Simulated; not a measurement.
A 10-atom cell of Ba2ZrTiO6 built on tetragonal BaTiO3 (relaxed group Pmm2) at its r2SCAN geometry, run in a PAW code at 2 levels of theory. All values are calculated for a non-magnetic cell, which may be hypothetical.

The PBE+SOC input:
```yaml
crystal:
  lattice:
    - [4.1141983008, 0.0, 0.0]
    - [0.0, 8.1333767076, 0.0]
    - [0.0, 0.0, 4.1810509364]
  atoms:
    - { symbol: Ba, position: [0.5, 0.2408807339, 0.4166325699] }
    - { symbol: Ti, position: [0.0, 0.0, 0.8913646094] }
    - { symbol: O, position: [0.5, 0.0, 0.9313340788] }
    - { symbol: O, position: [0.0, 0.2383415742, 0.940271503] }
    - { symbol: O, position: [0.0, 0.0, 0.4579464398] }
    - { symbol: Ba, position: [0.5, 0.7591192661, 0.4166325699] }
    - { symbol: Zr, position: [0.0, 0.5, 0.9257119281] }
    - { symbol: O, position: [0.5, 0.5, 0.9300465057] }
    - { symbol: O, position: [0.0, 0.7616584258, 0.940271503] }
    - { symbol: O, position: [0.0, 0.5, 0.4297943124] }
kpoints:
  mp_grid: { grid: [6, 4, 6] }
  band_path:
    path:
      - [0.0, 0.0, 0.0]
      - [0.5, 0.0, 0.0]
      - [0.5, 0.5, 0.0]
      - [0.0, 0.5, 0.0]
      - [0.0, 0.0, 0.5]
      - [0.5, 0.0, 0.5]
      - [0.5, 0.5, 0.5]
      - [0.0, 0.5, 0.5]
    npoints: 1
hamiltonian:
  xc: pbe
scf:
  occupations: { method: fixed }
  n_extra_bands: 12
magnetization:
  noncollinear: true
  spin_orbit: true
output:
  forces: true
  stress: true
  eigenvalues: true
  write_density: true
  write_potential: true
  elf: true
  volumetric_format: npy
```

Main results, then, where recorded, the levels near the gap in eV from the Fermi energy (columns number the bands from 0), one row a point of the path (Γ, X, S, Y, Z, U, R, T):
```
Crystal: 10 atoms, lattice volume = 139.908 Å³
Symmetry: 4 space group operations + 4 with time reversal
Magnetic group: BNS 25.58 (UNI 156)
```
```
Basis set: ecut = 420 eV, 2731 PW (Γ)
k-points: 48 of 144 (time reversal used)
SCF converged after 12 iterations
Free energy (F): -22014.672950 eV
Fermi energy:    9.960711 eV
--- Forces (eV/Å), atoms counted from 1 ---
  atom   1  Ba      0.00000    -0.00381    -0.01339
  atom   2  Ti      0.00000      0.00000      0.05659
  atom   3  O       0.00000      0.00000      0.03757
  atom   4  O       0.00000      0.08787      0.03703
  atom   5  O       0.00000      0.00000    -0.14028
  atom   6  Ba      0.00000      0.00381    -0.01339
  atom   7  Zr      0.00000      0.00000    -0.00727
  atom   8  O       0.00000      0.00000      0.00629
  atom   9  O       0.00000    -0.08787      0.03703
  atom  10  O       0.00000      0.00000    -0.00017
--- Stress (GPa, compression-positive) ---
        2.775743       0.000000       0.000000
        0.000000       2.757152       0.000000
        0.000000       0.000000       2.826268
  P = ⅓ Tr σ = 2.7864 GPa (27.864 kbar)
```
```tsv
band_70	band_71	band_72	band_73	band_74	band_75	band_76	band_77	band_78	band_79	band_80	band_81	band_82	band_83	band_84	band_85
-0.868	-0.868	-0.741	-0.741	-0.507	-0.507	-0.408	-0.408	-0.335	-0.335	2.422	2.422	2.516	2.516	2.793	2.793
-1.142	-1.142	-0.997	-0.997	-0.969	-0.969	-0.730	-0.730	-0.024	-0.024	2.965	2.965	3.578	3.578	3.728	3.728
-1.316	-1.316	-1.225	-1.225	-0.798	-0.798	-0.720	-0.720	-0.237	-0.237	3.361	3.361	3.579	3.579	3.683	3.683
-1.082	-1.082	-0.831	-0.831	-0.764	-0.764	-0.573	-0.573	-0.478	-0.478	2.513	2.513	3.003	3.003	3.288	3.288
-1.099	-1.099	-0.936	-0.936	-0.572	-0.572	-0.497	-0.497	-0.261	-0.261	2.579	2.579	3.630	3.630	3.874	3.874
-1.004	-1.004	-0.310	-0.310	-0.226	-0.226	-0.191	-0.191	0.000	0.000	3.837	3.837	3.976	3.976	3.995	3.995
-0.682	-0.682	-0.660	-0.660	-0.401	-0.401	-0.304	-0.304	-0.195	-0.195	3.870	3.870	3.976	3.976	3.994	3.994
-1.076	-1.076	-0.836	-0.836	-0.804	-0.804	-0.707	-0.707	-0.593	-0.593	3.100	3.100	3.627	3.627	3.767	3.767
```

PBE+SOC gives an indirect gap of 2.42 eV, from U to Γ; the least direct gap is 2.76 eV at Γ.

HSE06. Against the first input these blocks differ (the band path and keys that only write files left aside):
```yaml
kpoints:
  mp_grid: { grid: [4, 2, 4] }
hamiltonian:
  xc: hse06
scf:
  occupations: { method: fixed }
  n_extra_bands: 6
```
(magnetization left out)

```
Basis set: ecut = 420 eV, 2731 PW (Γ)
k-points: 18 of 32 (time reversal used)
Exchange kernel: α = 0.2500, screened, ω = 0.2079 Å⁻¹, Wigner–Seitz truncation, v(0) = 1037.2538 eV·Å³, q-mesh 4×2×4
hybrid outer 1: dexx = +5.612e-2 eV, tail = 1.32e-4 eV
hybrid outer 2: dexx = +3.164e-6 eV, tail = 3.87e-8 eV, Δε = 3.91e-3 eV, ΔF = 2.42e-2 eV/Å
hybrid outer 3: dexx = +2.913e-9 eV, tail = 5.04e-9 eV, Δε = 1.68e-4 eV, ΔF = 3.10e-4 eV/Å
hybrid SCF converged: 3 outer / 16 inner (+3 warm-up)
Free energy (F): -22014.889181 eV
Fermi energy:    8.936564 eV
--- Forces (eV/Å), atoms counted from 1 ---
  atom   1  Ba      0.00000    -0.01575    -0.02344
  atom   2  Ti      0.00000      0.00000    -0.28265
  atom   3  O       0.00000      0.00000    -0.00182
  atom   4  O       0.00000    -0.07531    -0.00537
  atom   5  O       0.00000      0.00000      0.33550
  atom   6  Ba      0.00000      0.01575    -0.02344
  atom   7  Zr      0.00000      0.00000    -0.01560
  atom   8  O       0.00000      0.00000      0.00405
  atom   9  O       0.00000      0.07531    -0.00537
  atom  10  O       0.00000      0.00000      0.01810
--- Stress (GPa, compression-positive) ---
       -1.625750       0.000000       0.000000
        0.000000      -1.777113       0.000000
        0.000000       0.000000      -1.742438
  P = ⅓ Tr σ = -1.7151 GPa (-17.151 kbar)
```
```tsv
band_35	band_36	band_37	band_38	band_39	band_40	band_41	band_42
-0.945	-0.832	-0.544	-0.456	-0.395	3.908	3.989	4.258
-1.197	-1.075	-1.055	-0.857	-0.026	4.464	5.195	5.386
-1.384	-1.307	-0.932	-0.756	-0.262	4.912	5.198	5.345
-1.162	-0.869	-0.772	-0.629	-0.628	3.988	4.534	4.799
-1.173	-1.007	-0.639	-0.580	-0.270	4.095	5.265	5.500
-1.120	-0.307	-0.232	-0.195	0.000	5.500	5.626	5.677
-0.723	-0.704	-0.431	-0.301	-0.200	5.541	5.628	5.681
-1.121	-0.972	-0.917	-0.745	-0.633	4.666	5.262	5.386
```

With HSE06 the valence top lies at U and the conduction bottom at Γ, 3.91 eV higher; the smallest vertical gap, at Γ, is 4.30 eV. The mean pressure at these positions is -1.7 GPa, compression counted positive. (The program warns that its thresholds are loose for a hybrid's stress.)

Small level splittings and stresses of the hybrids carry the error of their coarser meshes.

Totals of different functionals, or with and without spin-orbit coupling, can't be compared.

Only the levels marked +SOC include spin-orbit coupling.

The meshes of the hybrids are coarse, so their gaps aren't converged to the digits shown.

Timing: 5 timed runs behind this (inputs of 10 atoms) needed 25 s to 2.7 min of wall time each (median 63 s), on 2 threads of AMD EPYC 7R13 (Zen 3), plus one NVIDIA H100 GPU for 2 of the runs. Among them: PBE band structure, 29 s on 2 threads; HSE06 single point, 63 s on one NVIDIA H100 GPU, with 2 threads; r2SCAN relaxation, 2.6 min on 2 threads; PBE relaxation, 2.7 min on 2 threads. Launch command of the longest: `dft run input.yaml --threads 2 --pin off --max-ram 29491MiB --backend cpu --events-out ev --progress --plain --runs-dir out`. This isn't a like-for-like benchmark. The hosts were shared with other jobs. The program was a development build.
